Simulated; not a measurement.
Hg2O:

```xyz
6
Lattice="3.6211 0.0000 0.0000 0.0000 3.6211 0.0000 0.0000 0.0000 10.4464" Properties=species:S:1:pos:R:3 pbc="T T T"
Hg    1.8105    0.0000    1.4290
Hg    1.8105    0.0000    6.6522
Hg    0.0000    1.8105    3.7942
Hg    0.0000    1.8105    9.0174
O     0.0000    0.0000    5.2232
O     1.8105    1.8105    0.0000
```

The cell was built by a generator and needn't be a form met in nature.

The cell isn't the ideal one: as made, not relaxed: species swapped into the HgI2 type (P4_2/nmc, No. 137).

* Program: an electronic-structure code
* Task: relaxation of cell and atoms
* Functional: r2SCAN
* Dispersion: rVV10
* Potentials or basis: built-in PAW polarizable
* Cutoff: 500 eV (not typed: the program's choice for these potentials)
* k mesh: 5 × 5 × 2
* Occupations: fermi-dirac, width 0.05 eV
* Spin: no spin polarisation

At the start: volume 22.83 Å³/atom.

Where does the relaxation end?

It ends after 7 steps and the volume is 18.21 Å³/atom (-20.3 %); space group P4_2/nmc (No. 137, to 0.05 Å).

Step by step:
```tsv
step	energy change (eV)	largest force (eV/Å)	volume (Å³)
1	0.0000	0.3917	136.98
2	-0.8554	0.4790	120.39
3	-0.9970	0.8284	103.99
4	-1.1392	0.2325	111.69
5	-1.1625	0.0024	109.43
6	-1.1627	0.0040	109.24
7	-1.1517	0.0053	109.24
```

Final structure:
```
Hg O
1.0
     3.37070    0.00000    0.00000
     0.00000    3.37070    0.00000
     0.00000    0.00000    9.61447
Hg O
4 2
Direct
  0.50000 0.00000 0.15794
  0.50000 0.00000 0.65794
  0.00000 0.50000 0.34206
  0.00000 0.50000 0.84206
  0.00000 0.00000 0.50000
  0.50000 0.50000 0.00000
```

Caveat: the volume moved by over 15 %; the plane-wave basis is chosen anew once the cell has moved, so the energies of steps on either side of that aren't comparable; the PAW data sets come from PBE, with cores solved anew for the run's functional, which leaves a small shift of forces and pressure.

Timing: the run behind this (6 atoms in its input) took 75 s on 2 threads of Arm Neoverse V1, with a peak memory of 0.87 GiB. Launch command: `dft run input.yaml --threads 2 --pin off --max-ram 5120MiB --backend cpu --events-out ev --progress --plain --runs-dir out`. The host was shared, and the program was a development build.
